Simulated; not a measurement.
Polymorphs of Si2As

These are results of an electronic-structure code, DFT PBE, scalar-relativistic, plane waves, PAW, not measurements. All cells share a 420 eV cutoff and Γ-centred k meshes spaced at most about 0.3 Å⁻¹ (about 0.25 or finer for metals, 2π included). No spin polarisation.

The zero of energy is the elements' standard structures at the same level; no fitted shifts are applied.

These are static total energies at zero pressure. Only the structures computed here compete, so a lower one can exist. The k mesh leaves some 4 meV/atom of noise in the energy of each metallic cell. Weakly bound directions are ill-defined at this level, which has no dispersion term (Pmmn, P4/nmm at 18.2 Å³/atom), and this can change margins and order among such cells. In R-3m, P6/mmm, Fm-3m an odd number of electrons in the primitive cell allows no gap without spin; a larger cell or a magnetic state could open one. The reference form of As is held partly by dispersion forces, which this level lacks.

Invented guesses were relaxed alike, and ends that match in structure were merged. ΔE counts from the first row. Coordination counts As atoms around Si (those within 1.25 times the shortest such distance or 1.15 times the sum of covalent radii, 1.27 where that leaves under three; a plus sign parts nearer from farther groups; the shortest distance is added where it exceeds 1.18 times the sum of covalent radii; a slash parts the counts of unlike sites). The ends were matched against large subsets of the Crystallography Open Database and the Materials Project, so a missing match doesn't prove that a structure is unreported.

```tsv
#	reached from	type and space group	atoms	Å³/atom	coordination	ΔE (meV/atom)	gap on mesh (eV)	in databases
1	TiSi2 type (Fddd), changed on relaxing	I4_1/amd (No. 141)	6	17.0	Si 2+1	0	0.00	no match
2	5-, 6-connected net, elements by coordination	P4/mbm (No. 127)	6	18.7	Si 2	78	0.00	no match
3	B2Ru type (Pmmn)	Pmmn (No. 59)	6	25.5	Si 1	138	0.00	no match
4	Cr2As type (P4/nmm)	P4/nmm (No. 129)	6	17.0	Si 4 from 3.4 Å/5	176	0.00	no match
5	Ta2Se type (P4/nmm)	P4/nmm (No. 129)	6	18.2	Si 1/4	196	0.00	no match
6	marcasite type (Pnnm)	anti-marcasite, Pnnm (No. 58)	6	19.3	Si 3	206	0.00	no match
7	4-, 6-connected net, elements by coordination	R-3m (No. 166)	3	20.4	Si 3	250	0.00	no match
8	NbS2 type (P6_3/mmc)	P6_3/mmc (No. 194)	6	20.5	Si 3	259	0.00	no match
9	BaSi2 type (P6/mmm)	AlB2, P6/mmm (No. 191)	3	17.2	Si 6 from 3.0 Å	265	0.00	no match
10	Sm2In type (P6_3/mmc)	Ni2In, P6_3/mmc (No. 194)	6	16.7	Si 5/6 from 3.0 Å	290	0.00	no match
11	Mg2Pb type (Fm-3m)	anti-fluorite, Fm-3m (No. 225)	3	19.7	Si 4	455	0.00	no match
12	SnI2 type (P4_2/mnm)	anti-rutile, P4_2/mnm (No. 136)	6	22.2	Si 3	636	0.00	no match
```

The lowest: Space group I4_1/amd (No. 141), tetragonal, a = 4.834 Å, c = 8.729 Å. Around Si lie 3 Si at 2.44–2.52 Å, 2 As at 2.59 Å and 1 As at 3.10 Å; around As lie 4 Si at 2.59 Å. Its energy over the elements is +0.25 eV/atom. The separate elements lie lower, so it is unstable against them. An observed structure of this formula, if there is one, may be missing.

```cif
data_structure
_symmetry_space_group_name_H-M 'I4_1/amd:1'
_symmetry_Int_Tables_number 141
_cell_length_a 4.8342
_cell_length_b 4.8342
_cell_length_c 8.7289
_cell_angle_alpha 90.000
_cell_angle_beta 90.000
_cell_angle_gamma 90.000
_cell_volume 203.99
loop_
_atom_site_label
_atom_site_type_symbol
_atom_site_symmetry_multiplicity
_atom_site_Wyckoff_symbol
_atom_site_fract_x
_atom_site_fract_y
_atom_site_fract_z
_atom_site_occupancy
Si1 Si 8 e 0.00000 0.50000 0.10570 1
As1 As 4 b 0.50000 0.00000 0.25000 1
```

The second: Space group P4/mbm (No. 127), tetragonal, a = 6.651 Å, c = 2.539 Å. Around Si lie 3 Si at 2.41–2.54 Å and 2 As at 2.62 Å; As has 2 As at 2.54 Å and 4 Si at 2.62 Å. Counting As atoms around Si, the first has Si 2+1 and the second has Si 2. The first holds Si–Si bonds in all directions (shortest 2.44 Å); the second holds Si–Si chains (shortest 2.41 Å) and As–As chains (shortest 2.54 Å). Cells relaxed within their symmetry can be saddle points. Some structure types and database cells were kept out of the candidates from the start, so a known form may be missing.
